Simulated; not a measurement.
Calculation for MgAu (CsCl type): DFT, PBE, all-electron LAPW, scalar-relativistic.

The cell comes from a relaxation on PAW files under the same functional, begun from a prototype that needn't be the stable phase.

Command: `dft run input.yaml --threads 1 --pin off --max-ram 2048MiB --backend cpu --events-out ev --progress --plain --runs-dir out` It took 29 s on 1 thread of Arm Neoverse V1 (shared host), peak memory 0.42 GiB.

```yaml
crystal:
  lattice:
    - [3.3065767666, 0.0, 0.0]
    - [0.0, 3.3065767666, 0.0]
    - [0.0, 0.0, 3.3065767666]
  atoms:
    - { symbol: Mg, position: [0.0, 0.0, 0.0] }
    - { symbol: Au, position: [0.5, 0.5, 0.5] }
kpoints:
  mp_grid: { grid: [12, 12, 12] }
  band_path:
    path:
      - [0.0, 0.0, 0.0]
      - [0.0, 0.5, 0.0]
      - [0.5, 0.5, 0.0]
      - [0.0, 0.0, 0.0]
      - [0.5, 0.5, 0.5]
      - [0.0, 0.5, 0.0]
      - [0.5, 0.5, 0.5]
      - [0.5, 0.5, 0.0]
    npoints: 14
scf:
  occupations: { method: fermi_dirac, width: 0.05 }
hamiltonian:
  xc: pbe
  pseudopotentials: { kind: all_electron, lapw: { basis_error: 0.0005 } }
output:
  forces: true
  stress: true
  eigenvalues: true
  populations: true
  dos: { projected: true, de: 0.2, e_range: [-14, 8] }
```

Output:

```
Mg: projections on atomic orbitals take those of the free atom 1s2 2s2 2p6 3s2, of charge +0.00 (hamiltonian.pseudopotentials.projection_atoms)
Au: projections on atomic orbitals take those of the free atom 1s2 2s2 2p6 3s2 3p6 3d10 4s2 4p6 4d10 4f14 5s2 5p6 5d10 6s1, of charge +0.00 (hamiltonian.pseudopotentials.projection_atoms)
LAPW: plane waves up to 7.526 Å⁻¹, error target 5.0e-4 eV per atom; small_component_spin mean_spin; Mg in spheres of 1.284 Å, 10 of its electrons in bands, Dirac shells []; Au in spheres of 1.580 Å, 33 of its electrons in bands, Dirac shells [] (how accurate: hamiltonian.pseudopotentials.lapw.basis_error, Limitations)
Engine: dft
Pseudopotentials: kind: all_electron
Pseudopotential: Mg, LAPW, valence charge 10, lapw/all_electron/scalar/gaussian/Mg, Koelling and Harmon's equation, gaussian nucleus
Pseudopotential: Au, LAPW, valence charge 33, lapw/all_electron/scalar/gaussian/Au, Koelling and Harmon's equation, gaussian nucleus
Functional definition: PBE
  parameter kappa = 0.804
  parameter beta = 0.06672455060314922
  exchange = pbe_x(kappa = kappa, mu = beta*pi^2/3)
  correlation = pbe_c(beta = beta)
Crystal: 2 atoms, lattice volume = 36.152 Å³
Basis set: ecut = 215.78882174830852 eV, 251 PW (Γ), exchange–correlation at level 2
Bands: 26, of which v1, the nominal top of the filled ones, is band 22 counted from 1 (21 counted from 0)
Symmetry: 48 space group operations
Space group: Pm-3m (ITA 221), of the structure as read, at distance tolerance 3.3e-5 Å
k-points: 84 of 1728
Non-local potential: Mg, projectors of the file, none
Non-local potential: Au, projectors of the file, none
Initial density: superposition of atomic densities (chi_scale 0.1, normalization cell, long waves kept (reshape's long-wave potential 0.00 eV rms))
Initial wavefunctions: plane waves of lowest kinetic energy (no species holds an atomic orbital)
Functional: x = pbe(κ = 0.804, μ = 0.2195149727645171), c = pbe(β = 0.06672455060314922)
iter 1 solved again at ethr=1.63e-4 eV; its pass at ethr=1.00e-1 eV (dr2=7.03e-2 eV) is discarded
SCF iter   1: F=—  HF=-522677.992619 eV  |F-HF|=—  |Δ(HF+E_count)|=         —  Δρ=1.73e-2  dr2=7.06e-2  ethr=1.63e-4  ⟨swp⟩=3.0  Hψ=14540  notcnv=0
preconditioner: auto → Kerker (q_TF=auto, 2.808 Å⁻¹)  [metal: Δε(μ)=0.089 eV  Ē_g=9.981 eV  σ=0.050 eV  W_gap=0.41  n_scr=18 (ndim 8)  ℏωp=22.3 eV  f_vac=0.000  D(μ)=0.67/eV (n_scr^D=0)]
SCF iter   2: F=—  HF=-522677.689875 eV  |F-HF|=—  |Δ(HF+E_count)|=   3.03e-1  Δρ=1.29e-2  dr2=1.23e-1  ethr=1.63e-4  ⟨swp⟩=3.0  Hψ=7290  notcnv=0  defer=1
SCF iter   3: F=—  HF=-522677.509433 eV  |F-HF|=—  |Δ(HF+E_count)|=   1.80e-1  Δρ=8.10e-3  dr2=4.15e-2  ethr=1.63e-4  ⟨swp⟩=2.0  Hψ=6640  notcnv=0
SCF iter   4: F=—  HF=-522677.501829 eV  |F-HF|=—  |Δ(HF+E_count)|=         —  Δρ=4.49e-3  dr2=1.49e-2  ethr=9.64e-5  ⟨swp⟩=2.0  Hψ=6254  notcnv=0
the basis was enlarged: its passes take 232.0 KiB over the memory plan, 1 of 1 planned eigensolver slots
SCF iter   5: F=—  HF=-522677.498484 eV  |F-HF|=—  |Δ(HF+E_count)|=   3.35e-3  Δρ=1.95e-3  dr2=2.94e-3  ethr=3.46e-5  ⟨swp⟩=2.0  Hψ=6268  notcnv=0
iter 6 solved again at ethr=2.23e-7 eV; its pass at ethr=6.85e-6 eV (dr2=9.58e-5 eV) is discarded
SCF iter   6: F=—  HF=-522677.497887 eV  |F-HF|=—  |Δ(HF+E_count)|=   5.97e-4  Δρ=3.98e-4  dr2=9.56e-5  ethr=2.23e-7  ⟨swp⟩=2.0  Hψ=10770  notcnv=0
SCF iter   7: F=—  HF=-522677.497875 eV  |F-HF|=—  |Δ(HF+E_count)|=   1.19e-5  Δρ=2.39e-4  dr2=2.96e-5  ethr=2.22e-7  ⟨swp⟩=2.0  Hψ=6267  notcnv=0
SCF iter   8: F=—  HF=-522677.497872 eV  |F-HF|=—  |Δ(HF+E_count)|=   3.08e-6  Δρ=7.40e-5  dr2=2.60e-6  ethr=6.88e-8  ⟨swp⟩=2.0  Hψ=6268  notcnv=0
SCF iter   9: F=—  HF=-522677.497871 eV  |F-HF|=—  |Δ(HF+E_count)|=   9.60e-7  Δρ=3.30e-5  dr2=3.49e-7  ethr=6.05e-9  ⟨swp⟩=2.0  Hψ=6267  notcnv=0
SCF iter  10: F=-522677.497871 eV  HF=-522677.497871 eV  |F-HF|=4.48e-9  |Δ(HF+E_count)|=   1.39e-7  Δρ=9.44e-6  dr2=2.78e-8  ethr=8.11e-10  ⟨swp⟩=2.0  Hψ=6267  notcnv=0
SCF 1 converged in 10 iterations: F = -522677.497871 eV  dr2 = 2.78e-8
NSCF: frozen V_eff on 99 k-points
SCF converged after 10 iterations
Free energy (F): -522677.497871 eV
Harris-Foulkes:  -522677.497871 eV  (|F-HF|=4.48e-9)
Internal energy: -522677.492707 eV  (E = F + TS)
E sigma→0 (E₀):  -522677.495289 eV
Entropy (-TS):   -0.005164 eV (-2.582 meV/atom)
Fermi energy:    15.537443 eV
--- Per-component energies (eV) ---
  E_band       = -1458.262900
  E_kinetic    = 594981.013444
  E_xc         = -10363.087858
  E_electrostatic = -1107295.418292  (all electrons and nuclei)
  E_smearing   = -0.005164  (= −TS)
  E_closure    = -0.000000  (closes the sum)
  E_atoms      = -522671.552710  (free atoms, spherical and without spin; not in F)
  Σ components = -522677.497871   (vs F -522677.497871, Δ=0.00e0)
  Basis errors (estimates in eV, not in F): energy 1.3e-4 per atom: plane waves 1.1e-4 (5.7e-5 summed), levels above the bands 1.1e-53, relativity 3.8e-9, radial functions 1.9e-5, core shells 4.0e-7; eigenvalues (radial functions only) 1.5e-6; not estimated: angular momenta, meshes, grids; target (lapw.basis_error) 5.0e-4; muffin-tin radii Mg 1.284 Å, Au 1.580 Å
--- Forces (eV/Å), atoms counted from 1 ---
  atom   1  Mg    -0.00000000     0.00000000    -0.00000000
  atom   2  Au     0.00000000    -0.00000000     0.00000000
  max |Σ_I F_I| component: 1.24e-30 eV/Å
--- Stress (GPa, compression-positive) ---
       -0.026404       0.000000       0.000000
        0.000000      -0.026404       0.000000
        0.000000       0.000000      -0.026404
  P = ⅓ Tr σ = -0.0264 GPa (-0.264 kbar)
--- Band table (eV; the first three rows and the last of 84) ---
  k-point 0: bands = ["-90.3966", "-63.4761", "-63.4687", "-63.4687", "-63.4687", "-63.4629", "-63.4629", "-63.4629", "-60.2645", "-41.8056", "-41.8056", "-41.8056", "-27.0157", "-27.0157", "-27.0157", "6.7550", "10.0106", "10.0106", "11.6440", "11.6440", "11.6440", "20.8802", "20.8802", "20.8802", "24.3057", "24.3057"]
  k-point 1: bands = ["-90.3966", "-63.4761", "-63.4687", "-63.4687", "-63.4687", "-63.4629", "-63.4629", "-63.4629", "-60.2644", "-41.8070", "-41.8055", "-41.8055", "-27.0165", "-27.0156", "-27.0156", "6.8632", "10.0275", "10.0601", "11.5952", "11.5952", "11.6494", "19.9347", "21.0273", "21.0273", "24.2200", "24.7053"]
  k-point 2: bands = ["-90.3965", "-63.4761", "-63.4687", "-63.4687", "-63.4687", "-63.4629", "-63.4629", "-63.4629", "-60.2643", "-41.8109", "-41.8052", "-41.8052", "-27.0187", "-27.0155", "-27.0155", "7.1780", "10.0742", "10.2039", "11.4665", "11.4665", "11.6643", "18.2576", "21.4469", "21.4469", "23.9865", "24.9859"]
  k-point 83: bands = ["-90.3954", "-63.4761", "-63.4687", "-63.4687", "-63.4687", "-63.4630", "-63.4630", "-63.4630", "-60.2628", "-41.8231", "-41.8231", "-41.8231", "-27.0255", "-27.0255", "-27.0255", "9.9047", "9.9047", "9.9047", "12.3623", "12.3623", "17.6077", "17.6077", "17.6077", "17.9328", "20.1702", "21.4079"]
--- Löwdin populations: 2 sites ---
  site symbol       q [e]
     0     Mg     11.1049
     1     Au     79.3277
  spilling = 0.006235 (of n_electrons = 91.000000)
```

populations.tsv:

```
# site	symbol	l	j	q
# orbitals = lowdin
# n_electrons = 91.000000
# spilling = 0.006235
# projection_atom_Mg: 1s2 2s2 2p6 3s2
# projection_atom_Au: 1s2 2s2 2p6 3s2 3p6 3d10 4s2 4p6 4d10 4f14 5s2 5p6 5d10 6s1
0	Mg	0_1S	-	1.999965
0	Mg	0_2S	-	1.996114
0	Mg	0_3S	-	1.109068
0	Mg	1_2P	-	5.999801
1	Au	0_1S	-	2.000000
1	Au	0_2S	-	1.999996
1	Au	0_3S	-	1.999951
1	Au	0_4S	-	1.999521
1	Au	0_5S	-	1.993515
1	Au	0_6S	-	1.507825
1	Au	1_2P	-	6.000000
1	Au	1_3P	-	6.000000
1	Au	1_4P	-	5.999985
1	Au	1_5P	-	5.998367
1	Au	2_3D	-	10.000000
1	Au	2_4D	-	9.999998
1	Au	2_5D	-	9.828544
1	Au	3_4F	-	13.999997
```

Next run (volume at 0.8 of the series' base cell), as changes to the input before:

```diff
   lattice:
-    - [3.3065767666, 0.0, 0.0]
-    - [0.0, 3.3065767666, 0.0]
-    - [0.0, 0.0, 3.3065767666]
+    - [3.0695539595, 0.0, 0.0]
+    - [0.0, 3.0695539595, 0.0]
+    - [0.0, 0.0, 3.0695539595]
   atoms:
-    npoints: 14
+    npoints: 8
 scf:
   populations: true
-  dos: { projected: true, de: 0.2, e_range: [-14, 8] }
```

Results part of the output:

```
SCF 1 converged in 10 iterations: F = -522676.935785 eV  dr2 = 9.81e-9
NSCF: frozen V_eff on 57 k-points
SCF converged after 10 iterations
Free energy (F): -522676.935785 eV
Harris-Foulkes:  -522676.935785 eV  (|F-HF|=1.32e-8)
Internal energy: -522676.932338 eV  (E = F + TS)
E sigma→0 (E₀):  -522676.934061 eV
Entropy (-TS):   -0.003448 eV (-1.724 meV/atom)
Fermi energy:    20.488935 eV
--- Per-component energies (eV) ---
  E_band       = -4307.784324
  E_kinetic    = 594997.939966
  E_xc         = -10366.577174
  E_electrostatic = -1107308.295130  (all electrons and nuclei)
  E_smearing   = -0.003448  (= −TS)
  E_closure    = 0.000000  (closes the sum)
  E_atoms      = -522671.552710  (free atoms, spherical and without spin; not in F)
  Σ components = -522676.935785   (vs F -522676.935785, Δ=0.00e0)
  Basis errors (estimates in eV, not in F): energy 1.3e-4 per atom: plane waves 1.1e-4 (5.7e-5 summed), levels above the bands 1.7e-65, relativity 1.4e-8, radial functions 1.7e-5, core shells 8.4e-9; eigenvalues (radial functions only) 2.0e-6; not estimated: angular momenta, meshes, grids; target (lapw.basis_error) 5.0e-4; muffin-tin radii Mg 1.197 Å, Au 1.461 Å
--- Forces (eV/Å), atoms counted from 1 ---
  atom   1  Mg    -0.00000000     0.00000000     0.00000000
  atom   2  Au     0.00000000     0.00000000     0.00000000
  max |Σ_I F_I| component: 1.51e-30 eV/Å
--- Stress (GPa, compression-positive) ---
       30.991672      -0.000000       0.000000
       -0.000000      30.991672       0.000000
        0.000000       0.000000      30.991672
  P = ⅓ Tr σ = 30.9917 GPa (309.917 kbar)
--- Band table (eV; the first three rows and the last of 84) ---
  k-point 0: bands = ["-303.5173", "-303.5173", "-303.5173", "-303.5101", "-303.5101", "-86.2326", "-59.2683", "-59.2626", "-59.2626", "-59.2626", "-59.2582", "-59.2582", "-59.2582", "-55.1038", "-37.6438", "-37.6438", "-37.6438", "-21.8520", "-21.8520", "-21.8520", "9.9381", "13.5137", "13.5137", "15.9828", "15.9828", "15.9828", "26.4536", "26.4536", "26.4536", "30.1948", "30.1948", "33.3257"]
  k-point 1: bands = ["-303.5173", "-303.5173", "-303.5173", "-303.5101", "-303.5101", "-86.2325", "-59.2683", "-59.2626", "-59.2626", "-59.2626", "-59.2583", "-59.2582", "-59.2582", "-55.1037", "-37.6476", "-37.6435", "-37.6435", "-21.8541", "-21.8519", "-21.8519", "10.0680", "13.5387", "13.5850", "15.9099", "15.9099", "15.9912", "25.4801", "26.6322", "26.6322", "30.0114", "30.8184", "33.8860"]
  k-point 2: bands = ["-303.5173", "-303.5173", "-303.5173", "-303.5101", "-303.5101", "-86.2323", "-59.2683", "-59.2626", "-59.2626", "-59.2626", "-59.2583", "-59.2582", "-59.2582", "-55.1034", "-37.6578", "-37.6427", "-37.6427", "-21.8601", "-21.8517", "-21.8517", "10.4423", "13.6079", "13.7937", "15.7188", "15.7188", "16.0142", "23.6758", "27.1313", "27.1313", "29.5354", "31.5469", "35.5770"]
  k-point 83: bands = ["-303.5173", "-303.5173", "-303.5173", "-303.5101", "-303.5101", "-86.2282", "-59.2683", "-59.2625", "-59.2625", "-59.2625", "-59.2584", "-59.2584", "-59.2584", "-55.0982", "-37.6900", "-37.6900", "-37.6900", "-21.8778", "-21.8778", "-21.8778", "13.4833", "13.4833", "13.4833", "17.0229", "17.0229", "22.3160", "22.3160", "22.3160", "24.2616", "26.3226", "27.6712", "27.6712"]
--- Löwdin populations: 2 sites ---
  site symbol       q [e]
     0     Mg     11.1021
     1     Au     79.2776
  spilling = 0.006816 (of n_electrons = 91.000000)
```

Next run (volume at 0.7 of the series' base cell), as changes to the input before:

```diff
   lattice:
-    - [3.0695539595, 0.0, 0.0]
-    - [0.0, 3.0695539595, 0.0]
-    - [0.0, 0.0, 3.0695539595]
+    - [2.9359227432, 0.0, 0.0]
+    - [0.0, 2.9359227432, 0.0]
+    - [0.0, 0.0, 2.9359227432]
   atoms:
```

Command: `dft run input.yaml --threads 1 --pin off --max-ram 2048MiB --backend cpu --events-out ev --progress --plain --runs-dir out` It took 32 s on 1 thread of Arm Neoverse V1, with other jobs on the host, peak memory 0.45 GiB.

Results part of the output:

```
SCF 1 converged in 9 iterations: F = -522675.858084 eV  dr2 = 6.30e-8
NSCF: frozen V_eff on 57 k-points
SCF converged after 9 iterations
Free energy (F): -522675.858084 eV
Harris-Foulkes:  -522675.858084 eV  (|F-HF|=4.24e-8)
Internal energy: -522675.855734 eV  (E = F + TS)
E sigma→0 (E₀):  -522675.856909 eV
Entropy (-TS):   -0.002350 eV (-1.175 meV/atom)
Fermi energy:    24.149139 eV
--- Per-component energies (eV) ---
  E_band       = -4144.947410
  E_kinetic    = 595013.256955
  E_xc         = -10369.317235
  E_electrostatic = -1107319.795454  (all electrons and nuclei)
  E_smearing   = -0.002350  (= −TS)
  E_closure    = 0.000000  (closes the sum)
  E_atoms      = -522671.552710  (free atoms, spherical and without spin; not in F)
  Σ components = -522675.858084   (vs F -522675.858084, Δ=0.00e0)
  Basis errors (estimates in eV, not in F): energy 1.3e-4 per atom: plane waves 1.1e-4 (5.8e-5 summed), levels above the bands 1.3e-72, relativity 1.9e-8, radial functions 1.8e-5, core shells 4.1e-8; eigenvalues (radial functions only) 2.1e-6; not estimated: angular momenta, meshes, grids; target (lapw.basis_error) 5.0e-4; muffin-tin radii Mg 1.148 Å, Au 1.395 Å
--- Forces (eV/Å), atoms counted from 1 ---
  atom   1  Mg     0.00000000     0.00000000     0.00000000
  atom   2  Au     0.00000000    -0.00000000     0.00000000
  max |Σ_I F_I| component: 4.19e-31 eV/Å
--- Stress (GPa, compression-positive) ---
       68.578597       0.000000       0.000000
        0.000000      68.578597       0.000000
        0.000000       0.000000      68.578597
  P = ⅓ Tr σ = 68.5786 GPa (685.786 kbar)
--- Band table (eV; the first three rows and the last of 84) ---
  k-point 0: bands = ["-300.4565", "-300.4565", "-300.4565", "-300.4507", "-300.4507", "-83.2259", "-56.2123", "-56.2074", "-56.2074", "-56.2074", "-56.2036", "-56.2036", "-56.2036", "-51.5945", "-34.6437", "-34.6437", "-34.6437", "-18.3374", "-18.3374", "-18.3374", "12.2796", "15.9773", "15.9773", "19.1086", "19.1086", "19.1086", "30.4084", "30.4084", "30.4084", "34.3128", "34.3128", "39.0432"]
  k-point 1: bands = ["-300.4565", "-300.4565", "-300.4565", "-300.4507", "-300.4507", "-83.2257", "-56.2123", "-56.2074", "-56.2074", "-56.2074", "-56.2037", "-56.2036", "-56.2036", "-51.5943", "-34.6503", "-34.6431", "-34.6431", "-18.3412", "-18.3374", "-18.3374", "12.4253", "16.0085", "16.0665", "19.0164", "19.0164", "19.1195", "29.4149", "30.6076", "30.6076", "34.0390", "34.9978", "39.5749"]
  k-point 2: bands = ["-300.4565", "-300.4565", "-300.4565", "-300.4507", "-300.4507", "-83.2251", "-56.2123", "-56.2074", "-56.2074", "-56.2074", "-56.2038", "-56.2036", "-56.2036", "-51.5937", "-34.6682", "-34.6415", "-34.6415", "-18.3516", "-18.3372", "-18.3372", "12.8417", "16.0952", "16.3298", "18.7762", "18.7762", "19.1493", "27.5426", "31.1559", "31.1559", "33.3566", "35.9335", "41.1579"]
  k-point 83: bands = ["-300.4565", "-300.4565", "-300.4565", "-300.4507", "-300.4507", "-83.2165", "-56.2124", "-56.2072", "-56.2072", "-56.2072", "-56.2040", "-56.2040", "-56.2040", "-51.5836", "-34.7237", "-34.7237", "-34.7237", "-18.3824", "-18.3824", "-18.3824", "16.0340", "16.0340", "16.0340", "20.4061", "20.4061", "25.7056", "25.7056", "25.7056", "28.8754", "30.5872", "32.1565", "32.1565"]
--- Löwdin populations: 2 sites ---
  site symbol       q [e]
     0     Mg     11.1079
     1     Au     79.2565
  spilling = 0.006985 (of n_electrons = 91.000000)
```

Spin–orbit coupling is left out, which matters for the heavy atoms.
